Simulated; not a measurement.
# Two states of NiO

```
CELL_PARAMETERS angstrom
4.25439 2.12719 2.12719
2.12719 4.25439 2.12719
2.12719 2.12719 4.25439
ATOMIC_POSITIONS crystal
Ni 0.00000 0.00000 0.00000
Ni 0.50000 0.50000 0.50000
O 0.25000 0.25000 0.25000
O 0.75000 0.75000 0.75000
```

Level: r2SCAN; 500 eV; 7×7×7 Γ-centred mesh; fermi-dirac occupations (width 0.05 eV); the program, fixed geometry.

State A: Ni1 up, Ni2 up (collinear spin). State B: Ni1 up, Ni2 down (collinear spin).

Problem. Compare the two self-consistent states.

Solution. State B is lower by 72.3 meV an atom at zero smearing.

```csv
state,free energy (meV/atom),largest moment in a small sphere (μB),net moment (μB/cell),gap on mesh (eV),pressure (GPa),largest force (eV/Å)
A,72.3,1.68,4.00,0.97,-9.0,0.00
B,0.0,1.60,0.00,2.47,-12.3,0.00
```

Origin: a known structure type with other elements, at an estimated volume, so it need not be a known compound. Caveats: atoms or cell far from equilibrium; gaps of Fe, Co and Ni magnets come out low on these datasets; an odd or shifted mesh can miss the band edges, so this level's true gap may be smaller.

Of two timed runs behind this (inputs of 4 atoms), the shorter took 51 s of wall time and the longer 55 s, on one thread (processor not recorded). The program was a development build.
